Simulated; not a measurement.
MnBr2:

```
Mn Br
1.0
     6.68696    3.34348    3.34348
     3.34348    6.68696    3.34348
     3.34348    3.34348    6.68696
Mn Br
2 4
Direct
  0.00000 0.00000 0.00000
  0.50000 0.50000 0.50000
  0.12500 0.12500 0.12500
  0.62500 0.62500 0.62500
  0.37500 0.37500 0.37500
  0.87500 0.87500 0.87500
```

The cell comes from a database or a generator and needn't be the stable form of this composition.

The cell isn't the ideal one: another cell of the same crystal, with 6 atoms.

Base run:

| Property | Result |
| --- | --- |
| Program | unnamed code |
| Functional | PBEsol |
| Potentials or basis | built-in PAW |
| Cutoff | 420 eV |
| Density cutoff | 1680 eV |
| k mesh | 5 × 5 × 5 |
| Occupations | gaussian, width 0.05 eV |
| Spin | collinear spin, antiferromagnetic start |
| Starting moments | [4.0, -4.0, 0.0, 0.0, 0.0, 0.0] μB |
| Hubbard terms | Mn d U = 4 eV |

Its results: band gap on the k mesh 1.93 eV; pressure 1.0 GPa; net moment 0.00 μB per cell; site moments Mn +4.66, -4.66; Br -0.02, +0.02 μB.

Task: The run is repeated on the same cell with these changes: functional from PBEsol to r2SCAN; cutoff from 420 eV to 500 eV; density cutoff from 1680 eV to 2000 eV; hubbard terms from Mn d U = 4 eV to Mn d U = 5 eV. What comes out?

Result: Band gap on the k mesh 2.67 eV; pressure 3.7 GPa; net moment 0.00 μB per cell; site moments Mn +4.75, -4.75; Br -0.01, +0.01 μB.

Several settings changed at once, so the effect can't be laid on one alone.

Caveats: the magnetic or orbital state may not be the lowest; odd divisions of the mesh miss points on the zone boundary, where band edges often lie, so the gap on the mesh can be too wide; the PAW data sets come from PBE, with cores solved anew for the run's functional, which leaves a small shift of forces and pressure.

A k mesh can miss the band edges.

Not every run made on this cell is shown here.

Wall time of the runs with 6 atoms in the input: PBEsol+U single point, 9.7 s; r2SCAN+U single point, 21 s. They ran on 2 threads of Arm Neoverse V1. Launch command: `dft run input.yaml --threads 2 --pin off --max-ram 5632MiB --backend cpu --events-out ev --progress --plain --runs-dir out`. Each time covers all that its run computed. The hosts were shared with other jobs. The program was a development build.
